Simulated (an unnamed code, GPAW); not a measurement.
# A Ga chain with one P atom in line: relaxation, then transmission at several levels

How well does a Ga chain with one P atom in line conduct once its atoms have relaxed, and how much do cheaper levels lose?

Program: GPAW 26.7.0 and the unnamed code. Level of theory: unnamed-code plane waves; relaxation of the junction with the lead ends held, in the first sound run; inputs show where later runs differ. Results are calculated unless marked as measured.

## 1. The starting structure

The cell holds 13 atoms: 12 Ga and 1 P. Its edges and angles: a = 9.000 Å, b = 9.000 Å, c = 32.572 Å, α = 90.0°, β = 90.0°, γ = 90.0°. Regions: left lead, 6 atoms (6 Ga); channel, 1 atom (1 P); right lead, 6 atoms (6 Ga). Vacuum lies along a and b. The structure is stacked along c, and the current runs across the ab planes.

## 2. Relaxation

Transmission follows bond lengths closely, so the atoms between the held lead ends are relaxed first, from a slightly shaken start that lets symmetry break.

Input file input.yaml:

```yaml
crystal:
  lattice:
    - [9.0, 0.0, 0.0]
    - [0.0, 9.0, 0.0]
    - [0.0, 0.0, 32.5716]
  atoms:
    - { symbol: Ga, position: [0.5, 0.5, 0.0391445308] }
    - { symbol: Ga, position: [0.5, 0.5, 0.1174335925] }
    - { symbol: Ga, position: [0.5, 0.5, 0.1957226541] }
    - { symbol: Ga, position: [0.5, 0.5, 0.2740117157] }
    - { symbol: Ga, position: [0.5060891885, 0.4897388936, 0.3531832001] }
    - { symbol: Ga, position: [0.5002321241, 0.5043941667, 0.430945022] }
    - { symbol: P, position: [0.5060908621, 0.5001058125, 0.499524528] }
    - { symbol: Ga, position: [0.5019349497, 0.5014403562, 0.5690814949] }
    - { symbol: Ga, position: [0.4991756539, 0.5023981356, 0.6483479313] }
    - { symbol: Ga, position: [0.5, 0.5, 0.7259882843] }
    - { symbol: Ga, position: [0.5, 0.5, 0.8042773459] }
    - { symbol: Ga, position: [0.5, 0.5, 0.8825664075] }
    - { symbol: Ga, position: [0.5, 0.5, 0.9608554692] }
kpoints:
  mp_grid: { grid: [1, 1, 3] }
hamiltonian:
  xc: pbe
scf:
  occupations: { method: fermi_dirac, width: 0.1 }
relax:
  f_tol: 0.03
  max_steps: 80
  constraints: [{ sites: [0, 1, 2, 3, 9, 10, 11, 12] }]
```

Command:

```sh
dft run input.yaml --threads 4 --pin off --max-ram 8192MiB --backend cpu --events-out ev --progress --plain --runs-dir out
```

Numbers of over 12 decimals in the logs are rounded to 6 here.

The program printed:

```text
Engine: dft, x86_64-unknown-linux-gnu
Pseudopotentials: kind: paw
Pseudopotential: Ga, paw, valence charge 13, recommended cutoff 420 eV (normal), Ga.paw
Pseudopotential: P, paw, valence charge 5, recommended cutoff 420 eV (normal), P.paw
Functional definition: PBE
  parameter kappa = 0.804
  parameter beta = 0.066725
  exchange = pbe_x(kappa = kappa, mu = beta*pi^2/3)
  correlation = pbe_c(beta = beta)
Crystal: 13 atoms, lattice volume = 2638.300 Å³
Basis set: ecut = 420 eV, 51505 PW (Γ), exchange–correlation on 128×128×450 points (8 copies of the dense FFT grid, shifted against one another)
Bands: 97, of which v1, the nominal top of the filled ones, is band 81 counted from 1 (80 counted from 0)
Symmetry: 1 space group operations
Space group: P1 (ITA 1), of the structure as read, at distance tolerance 1.4e-4 Å
k-points: 2 of 3 (time reversal used)
Non-local potential: Ga, projectors of the file, l = 0: 2, l = 1: 2, l = 2: 3, l = 3: 1
Non-local potential: P, projectors of the file, l = 0: 2, l = 1: 2, l = 2: 2
PAW form: soft (Blöchl's): semilocal exchange-correlation on the pseudo side does not see the compensation charge
PAW one-centre angular grid: Ga, 590 points (default); XC on 64 Gauss nodes
PAW one-centre angular grid: P, 110 points (default); XC on 64 Gauss nodes
Initial density: superposition of atomic densities (neutral atoms: chi_scale 0, normalization atom), corrected by the library's trained network
Initial wavefunctions: pseudopotential atomic-orbital guess
Functional: x = pbe(κ = 0.804, μ = 0.219515), c = pbe(β = 0.066725)
SCF iter   1: F=—  HF=-46135.949618 eV  |F-HF|=—  |Δ(HF+E_count)|=         —  Δρ=1.50e-3  dr2=5.93e-1  ethr=1.77e-3  ⟨swp⟩=6.5  Hψ=682  notcnv=0
preconditioner: auto → LDOS  [metal: Δε(μ)=0.099 eV  Ē_g=13.579 eV  σ=0.100 eV  W_gap=0.23  n_scr=244 (ndim 8)  ℏωp=9.2 eV  f_vac=0.738  D(μ)=22.45/eV (n_scr^D=84)  β→1.0]
SCF iter   2: F=—  HF=-46135.934962 eV  |F-HF|=—  |Δ(HF+E_count)|=   1.47e-2  Δρ=7.13e-4  dr2=3.41e-2  ethr=3.68e-4  ⟨swp⟩=2.5  Hψ=264  notcnv=0
SCF iter   3: F=—  HF=-46135.932912 eV  |F-HF|=—  |Δ(HF+E_count)|=   2.05e-3  Δρ=4.00e-4  dr2=1.59e-2  ethr=2.12e-5  ⟨swp⟩=2.0  Hψ=374  notcnv=0
SCF iter   4: F=—  HF=-46135.931306 eV  |F-HF|=—  |Δ(HF+E_count)|=   1.61e-3  Δρ=2.12e-4  dr2=3.54e-3  ethr=9.87e-6  ⟨swp⟩=2.0  Hψ=356  notcnv=0
SCF iter   5: F=—  HF=-46135.930838 eV  |F-HF|=—  |Δ(HF+E_count)|=   4.68e-4  Δρ=1.48e-4  dr2=1.22e-3  ethr=2.20e-6  ⟨swp⟩=2.0  Hψ=363  notcnv=0
SCF iter   6: F=—  HF=-46135.930566 eV  |F-HF|=—  |Δ(HF+E_count)|=   2.72e-4  Δρ=4.89e-5  dr2=1.91e-4  ethr=7.59e-7  ⟨swp⟩=2.0  Hψ=362  notcnv=0
SCF iter   7: F=—  HF=-46135.930566 eV  |F-HF|=—  |Δ(HF+E_count)|=   4.70e-7  Δρ=2.38e-5  dr2=4.60e-5  ethr=1.19e-7  ⟨swp⟩=2.0  Hψ=240  notcnv=0
SCF iter   8: F=-46135.930562 eV  HF=-46135.930569 eV  |F-HF|=6.91e-6  |Δ(HF+E_count)|=   3.49e-6  Δρ=1.11e-5  dr2=1.16e-5  ethr=1.40e-8  ⟨swp⟩=5.0  Hψ=595  notcnv=0
SCF 1 converged in 8 iterations: F = -46135.930562 eV  dr2 = 1.16e-5
  greatest PAW one-centre occupation: 0.995 electrons in one spin orbital (limit 2), on the Ga atom at site 7 (counted from 0), in its partial waves of l = 2
relax step   1: F+E_penalty+E_count = -46135.93056244 eV  Δ(F+E_penalty+E_count) = +0.000e0 eV  max|allowed force component| = 6.629e-1 eV/Å  Δτ_max = 0.0000 Å  (8 SCF iters, dr2 threshold 2.25e-5 eV, accepted)
Initial density: handed on by an earlier stage of this run
Initial wavefunctions: those handed on with the density
iter 1 solved again at ethr=4.64e-5 eV; its pass at ethr=3.10e-3 eV (dr2=7.47e-2 eV) is discarded
SCF iter   1: F=—  HF=-46136.018302 eV  |F-HF|=—  |Δ(HF+E_count)|=         —  Δρ=8.09e-4  dr2=7.17e-2  ethr=4.64e-5  ⟨swp⟩=2.0  Hψ=562  notcnv=0
preconditioner: auto → LDOS  [metal: Δε(μ)=0.079 eV  Ē_g=13.500 eV  σ=0.100 eV  W_gap=0.19  n_scr=244 (ndim 8)  ℏωp=9.2 eV  f_vac=0.740  D(μ)=22.47/eV (n_scr^D=84)  β→1.0]
SCF iter   2: F=—  HF=-46136.013509 eV  |F-HF|=—  |Δ(HF+E_count)|=   4.79e-3  Δρ=4.23e-4  dr2=7.61e-3  ethr=4.45e-5  ⟨swp⟩=2.0  Hψ=349  notcnv=0
SCF iter   3: F=—  HF=-46136.012469 eV  |F-HF|=—  |Δ(HF+E_count)|=   1.04e-3  Δρ=1.27e-4  dr2=1.05e-3  ethr=4.72e-6  ⟨swp⟩=2.0  Hψ=365  notcnv=0
SCF iter   4: F=—  HF=-46136.012303 eV  |F-HF|=—  |Δ(HF+E_count)|=   1.66e-4  Δρ=4.90e-5  dr2=2.78e-4  ethr=6.50e-7  ⟨swp⟩=2.0  Hψ=364  notcnv=0
SCF iter   5: F=—  HF=-46136.012298 eV  |F-HF|=—  |Δ(HF+E_count)|=   4.96e-6  Δρ=3.55e-5  dr2=7.61e-5  ethr=1.73e-7  ⟨swp⟩=2.0  Hψ=356  notcnv=0
SCF iter   6: F=-46136.012269 eV  HF=-46136.012283 eV  |F-HF|=1.44e-5  |Δ(HF+E_count)|=   1.51e-5  Δρ=1.35e-5  dr2=2.16e-5  ethr=1.71e-8  ⟨swp⟩=5.0  Hψ=715  notcnv=0
SCF 2 converged in 6 iterations: F = -46136.012269 eV  dr2 = 2.16e-5
relax step   2: F+E_penalty+E_count = -46136.01226856 eV  Δ(F+E_penalty+E_count) = -8.171e-2 eV  max|allowed force component| = 3.183e-1 eV/Å  Δτ_max = 0.1683 Å  (6 SCF iters, dr2 threshold 2.75e-5 eV, accepted)
SCF iter   1: F=—  HF=-46136.121708 eV  |F-HF|=—  |Δ(HF+E_count)|=         —  Δρ=7.77e-4  dr2=1.04e-1  ethr=6.19e-4  ⟨swp⟩=5.0  Hψ=374  notcnv=0
preconditioner: auto → LDOS  [metal: Δε(μ)=0.097 eV  Ē_g=13.495 eV  σ=0.100 eV  W_gap=0.23  n_scr=244 (ndim 8)  ℏωp=9.2 eV  f_vac=0.740  D(μ)=21.15/eV (n_scr^D=84)  β→1.0]
SCF iter   2: F=—  HF=-46136.119371 eV  |F-HF|=—  |Δ(HF+E_count)|=   2.34e-3  Δρ=3.54e-4  dr2=2.26e-2  ethr=6.47e-5  ⟨swp⟩=2.0  Hψ=362  notcnv=0
SCF iter   3: F=—  HF=-46136.118413 eV  |F-HF|=—  |Δ(HF+E_count)|=   9.59e-4  Δρ=9.85e-5  dr2=1.61e-3  ethr=1.40e-5  ⟨swp⟩=2.0  Hψ=340  notcnv=0
SCF iter   4: F=—  HF=-46136.118395 eV  |F-HF|=—  |Δ(HF+E_count)|=   1.79e-5  Δρ=7.46e-5  dr2=3.84e-4  ethr=1.00e-6  ⟨swp⟩=2.0  Hψ=365  notcnv=0
SCF iter   5: F=—  HF=-46136.118354 eV  |F-HF|=—  |Δ(HF+E_count)|=   4.08e-5  Δρ=3.17e-5  dr2=9.75e-5  ethr=2.39e-7  ⟨swp⟩=2.0  Hψ=362  notcnv=0
SCF iter   6: F=—  HF=-46136.118346 eV  |F-HF|=—  |Δ(HF+E_count)|=   7.84e-6  Δρ=1.68e-5  dr2=4.79e-5  ethr=6.05e-8  ⟨swp⟩=2.0  Hψ=358  notcnv=0
SCF iter   7: F=—  HF=-46136.118344 eV  |F-HF|=—  |Δ(HF+E_count)|=   1.68e-6  Δρ=5.77e-6  dr2=6.34e-6  ethr=3.93e-9  ⟨swp⟩=4.0  Hψ=758  notcnv=0
SCF iter   8: F=-46136.118344 eV  HF=-46136.118344 eV  |F-HF|=5.89e-7  |Δ(HF+E_count)|=   1.30e-7  Δρ=3.38e-6  dr2=1.06e-6  ethr=3.93e-9  ⟨swp⟩=4.5  Hψ=555  notcnv=0
SCF 3 converged in 8 iterations: F = -46136.118344 eV  dr2 = 1.06e-6
  greatest PAW one-centre occupation: 0.995 electrons in one spin orbital (limit 2), on the Ga atom at site 8 (counted from 0), in its partial waves of l = 2
relax step   3: F+E_penalty+E_count = -46136.11834365 eV  Δ(F+E_penalty+E_count) = -1.061e-1 eV  max|allowed force component| = 4.098e-1 eV/Å  Δτ_max = 0.1967 Å  (8 SCF iters, dr2 threshold 6.33e-6 eV, accepted)
[... from here on, the SCF cycles and remarks between the steps are left out ...]
relax step   4: F+E_penalty+E_count = -46136.23350605 eV  Δ(F+E_penalty+E_count) = -1.152e-1 eV  max|allowed force component| = 3.583e-1 eV/Å  Δτ_max = 0.1950 Å  (6 SCF iters, dr2 threshold 3.87e-5 eV, accepted)
relax step   5: F+E_penalty+E_count = -46136.34151401 eV  Δ(F+E_penalty+E_count) = -1.080e-1 eV  max|allowed force component| = 1.893e-1 eV/Å  Δτ_max = 0.1979 Å  (6 SCF iters, dr2 threshold 9.82e-5 eV, accepted)
relax step   6: F+E_penalty+E_count = -46136.42837304 eV  Δ(F+E_penalty+E_count) = -8.686e-2 eV  max|allowed force component| = 1.772e-1 eV/Å  Δτ_max = 0.1952 Å  (8 SCF iters, dr2 threshold 1.00e-5 eV, accepted)
relax step   7: F+E_penalty+E_count = -46136.48540761 eV  Δ(F+E_penalty+E_count) = -5.703e-2 eV  max|allowed force component| = 2.081e-1 eV/Å  Δτ_max = 0.1953 Å  (8 SCF iters, dr2 threshold 8.76e-6 eV, accepted)
relax step   8: F+E_penalty+E_count = -46136.54399450 eV  Δ(F+E_penalty+E_count) = -5.859e-2 eV  max|allowed force component| = 1.194e-1 eV/Å  Δτ_max = 0.2000 Å  (6 SCF iters, dr2 threshold 3.79e-5 eV, accepted)
relax step   9: F+E_penalty+E_count = -46136.59200805 eV  Δ(F+E_penalty+E_count) = -4.801e-2 eV  max|allowed force component| = 2.810e-1 eV/Å  Δτ_max = 0.1951 Å  (8 SCF iters, dr2 threshold 4.69e-6 eV, accepted)
relax step  10: F+E_penalty+E_count = -46136.63031750 eV  Δ(F+E_penalty+E_count) = -3.831e-2 eV  max|allowed force component| = 4.773e-2 eV/Å  Δτ_max = 0.2000 Å  (6 SCF iters, dr2 threshold 2.60e-5 eV, accepted)
relax step  11: F+E_penalty+E_count = -46136.64228479 eV  Δ(F+E_penalty+E_count) = -1.197e-2 eV  max|allowed force component| = 4.375e-2 eV/Å  Δτ_max = 0.2000 Å  (10 SCF iters, accepted)
relax step  12: F+E_penalty+E_count = -46136.64550991 eV  Δ(F+E_penalty+E_count) = -3.225e-3 eV  max|allowed force component| = 2.430e-2 eV/Å  Δτ_max = 0.1417 Å  (10 SCF iters, accepted)
relax step  13: F+E_penalty+E_count = -46136.64810122 eV  Δ(F+E_penalty+E_count) = -2.591e-3 eV  max|allowed force component| = 1.988e-2 eV/Å  Δτ_max = 0.1388 Å  (9 SCF iters, accepted)
relax step  14: F+E_penalty+E_count = -46136.64879493 eV  Δ(F+E_penalty+E_count) = -6.937e-4 eV  max|allowed force component| = 7.542e-3 eV/Å  Δτ_max = 0.0615 Å  (8 SCF iters, accepted)
SCF iter   1: F=—  HF=-46136.653179 eV  |F-HF|=—  |Δ(HF+E_count)|=         —  Δρ=7.73e-4  dr2=4.06e-2  ethr=3.77e-4  ⟨swp⟩=4.0  Hψ=396  notcnv=0
preconditioner: auto → LDOS  [metal: Δε(μ)=0.098 eV  Ē_g=13.430 eV  σ=0.100 eV  W_gap=0.23  n_scr=244 (ndim 8)  ℏωp=9.2 eV  f_vac=0.734  D(μ)=21.25/eV (n_scr^D=84)  β→1.0]
SCF iter   2: F=—  HF=-46136.653273 eV  |F-HF|=—  |Δ(HF+E_count)|=   9.36e-5  Δρ=4.64e-4  dr2=1.79e-2  ethr=2.52e-5  ⟨swp⟩=2.0  Hψ=387  notcnv=0
SCF iter   3: F=—  HF=-46136.649836 eV  |F-HF|=—  |Δ(HF+E_count)|=   3.44e-3  Δρ=1.43e-4  dr2=2.81e-3  ethr=1.11e-5  ⟨swp⟩=3.0  Hψ=275  notcnv=0
SCF iter   4: F=—  HF=-46136.649545 eV  |F-HF|=—  |Δ(HF+E_count)|=   2.92e-4  Δρ=4.21e-5  dr2=1.92e-4  ethr=1.75e-6  ⟨swp⟩=2.5  Hψ=243  notcnv=0
SCF iter   5: F=—  HF=-46136.649552 eV  |F-HF|=—  |Δ(HF+E_count)|=   7.05e-6  Δρ=1.97e-5  dr2=4.10e-5  ethr=1.19e-7  ⟨swp⟩=2.0  Hψ=284  notcnv=0
SCF iter   6: F=—  HF=-46136.649528 eV  |F-HF|=—  |Δ(HF+E_count)|=   2.35e-5  Δρ=9.69e-6  dr2=8.40e-6  ethr=2.55e-8  ⟨swp⟩=2.0  Hψ=355  notcnv=0
SCF iter   7: F=—  HF=-46136.649528 eV  |F-HF|=—  |Δ(HF+E_count)|=   5.59e-8  Δρ=4.18e-6  dr2=1.71e-6  ethr=5.21e-9  ⟨swp⟩=2.0  Hψ=359  notcnv=0
SCF iter   8: F=—  HF=-46136.649528 eV  |F-HF|=—  |Δ(HF+E_count)|=   2.76e-8  Δρ=1.81e-6  dr2=2.38e-7  ethr=1.06e-9  ⟨swp⟩=2.0  Hψ=290  notcnv=0
SCF iter   9: F=-46136.649528 eV  HF=-46136.649528 eV  |F-HF|=3.73e-8  |Δ(HF+E_count)|=   5.81e-8  Δρ=9.64e-7  dr2=6.57e-8  ethr=6.21e-11  ⟨swp⟩=5.0  Hψ=629  notcnv=0
SCF 15 converged in 9 iterations: F = -46136.649528 eV  dr2 = 6.57e-8
relax step  15: F+E_penalty+E_count = -46136.64952805 eV  Δ(F+E_penalty+E_count) = -7.331e-4 eV  max|allowed force component| = 1.305e-2 eV/Å  Δτ_max = 0.1138 Å  (9 SCF iters, accepted)
SCF converged after 9 iterations
Free energy (F): -46136.649528 eV
Harris-Foulkes:  -46136.649528 eV  (|F-HF|=3.73e-8)
Internal energy: -46135.985775 eV  (E = F + TS)
E sigma→0 (E₀):  -46136.317651 eV
Entropy (-TS):   -0.663754 eV (-51.058 meV/atom)
Fermi energy:    -2.538678 eV
--- Per-component energies (eV) ---
  E_band       = -2385.573500
  E_kinetic    = 1421.371790
  E_local      = -46931.812994  (includes V_loc(G=0)·N_el)
  E_nonlocal   = 5081.415150
  E_hartree    = 21801.614257
  E_xc         = -873.731833
  E_vxc        = -727.308710  (∫ρ·V_xc dr)
  E_paw        = -24370.487982  (= ΣΔE_a)
  E_vpaw       = -4832.466951  (= ΣTr[D̂ρ^β])
  E_aug_tail   = -0.001398  (compensation charges beyond the density's cutoff)
  E_ewald      = -2264.352765
  E_smearing   = -0.663754  (= −TS)
  E_closure    = -0.000000  (closes the sum)
  Σ components = -46136.649528   (vs F -46136.649528, Δ=0.00e0)
--- Forces (eV/Å), atoms counted from 1 ---
  atom   1  Ga    -0.02548844     0.02732363     0.02924329
  atom   2  Ga     0.01891557    -0.01171883     0.07199862
  atom   3  Ga     0.03637720    -0.03447465    -0.23175352
  atom   4  Ga    -0.04865949     0.04234909     0.24384254
  atom   5  Ga     0.00282622     0.00078069     0.00233000
  atom   6  Ga    -0.00711688     0.00281681     0.00509153
  atom   7  P      0.00638921     0.00091052    -0.01305162
  atom   8  Ga    -0.00718166     0.00356862     0.00099204
  atom   9  Ga     0.00425396     0.00640270     0.00450493
  atom  10  Ga     0.02721836    -0.06781333    -0.29819798
  atom  11  Ga    -0.01251390     0.02936169     0.28019698
  atom  12  Ga    -0.01670552     0.04310279    -0.06325932
  atom  13  Ga     0.02177910    -0.04263090    -0.03193152
  max |Σ_I F_I| component: 9.37e-5 eV/Å
--- Relaxed structure (15 steps of the walk, 15 accepted, 0 SCFs on fresh bases) ---
  F+E_penalty+E_count = -46136.64952805 eV   max|allowed force component| = 1.305e-2 eV/Å
  atoms:
    - { symbol: Ga, position: [0.5, 0.5, 0.0391445308] }
    - { symbol: Ga, position: [0.5, 0.5, 0.117434] }
    - { symbol: Ga, position: [0.5, 0.5, 0.1957226541] }
    - { symbol: Ga, position: [0.5, 0.5, 0.2740117157] }
    - { symbol: Ga, position: [0.588397, 0.428678, 0.355347] }
    - { symbol: Ga, position: [0.517942, 0.488881, 0.440827] }
    - { symbol: P, position: [0.609008, 0.423471, 0.503216] }
    - { symbol: Ga, position: [0.516762, 0.491802, 0.564442] }
    - { symbol: Ga, position: [0.455774, 0.609982, 0.645035] }
    - { symbol: Ga, position: [0.5, 0.5, 0.7259882843] }
    - { symbol: Ga, position: [0.5, 0.5, 0.804277] }
    - { symbol: Ga, position: [0.5, 0.5, 0.8825664075] }
    - { symbol: Ga, position: [0.5, 0.5, 0.960855] }
```

Elapsed: 2 min, on 4 threads of Intel Xeon Platinum 8375C at 2.90GHz (Ice Lake), shared host; peak memory 2.7 GiB; 7.5 min of CPU time.

Relaxation path:

```csv
step,energy less that of the first step (eV),largest force component (eV/Å)
1,0.0000,0.6629
2,-0.0817,0.3183
3,-0.1878,0.4098
4,-0.3029,0.3583
5,-0.4110,0.1893
6,-0.4978,0.1772
7,-0.5548,0.2081
8,-0.6134,0.1194
9,-0.6614,0.2810
10,-0.6998,0.0477
11,-0.7117,0.0437
12,-0.7149,0.0243
13,-0.7175,0.0199
14,-0.7182,0.0075
15,-0.7190,0.0131
```

The atoms that moved most (Å):

```csv
atom,dx,dy,dz,length
P7,0.926,-0.690,0.120,1.161
Ga9,-0.391,0.968,-0.108,1.050
Ga5,0.741,-0.550,0.070,0.925
Ga6,0.159,-0.140,0.322,0.385
Ga8,0.133,-0.087,-0.151,0.219
```

The relaxed structure:

```cif
data_structure
_symmetry_space_group_name_H-M 'P 1'
_symmetry_Int_Tables_number 1
_cell_length_a 9.0000
_cell_length_b 9.0000
_cell_length_c 32.5716
_cell_angle_alpha 90.000
_cell_angle_beta 90.000
_cell_angle_gamma 90.000
_cell_volume 2638.30
loop_
_atom_site_label
_atom_site_type_symbol
_atom_site_fract_x
_atom_site_fract_y
_atom_site_fract_z
_atom_site_occupancy
Ga1 Ga 0.50000 0.50000 0.03914 1
Ga2 Ga 0.50000 0.50000 0.11743 1
Ga3 Ga 0.50000 0.50000 0.19572 1
Ga4 Ga 0.50000 0.50000 0.27401 1
Ga5 Ga 0.58840 0.42868 0.35535 1
Ga6 Ga 0.51794 0.48888 0.44083 1
P7 P 0.60901 0.42347 0.50322 1
Ga8 Ga 0.51676 0.49180 0.56444 1
Ga9 Ga 0.45577 0.60998 0.64503 1
Ga10 Ga 0.50000 0.50000 0.72599 1
Ga11 Ga 0.50000 0.50000 0.80428 1
Ga12 Ga 0.50000 0.50000 0.88257 1
Ga13 Ga 0.50000 0.50000 0.96086 1
```

Numbers from this step:

| Item | Value |
| --- | --- |
| free energy | -46136.6495 eV |
| smearing term TS | 0.6638 eV |
| symmetry operations | 1 |

The relaxation lowered the energy of the cell by 0.719 eV.

(Continued in part 2 of 3.)

[Logs are printed without paths, hosts, clocks, repeated set-up lines and the standing remarks that a program may print on its own settings, such as how far it seeks lower states.]

[Hosts, paths, dates, database ids (printed as entryN), source tags and the programs' standing remarks are cut or masked in the printed files.]
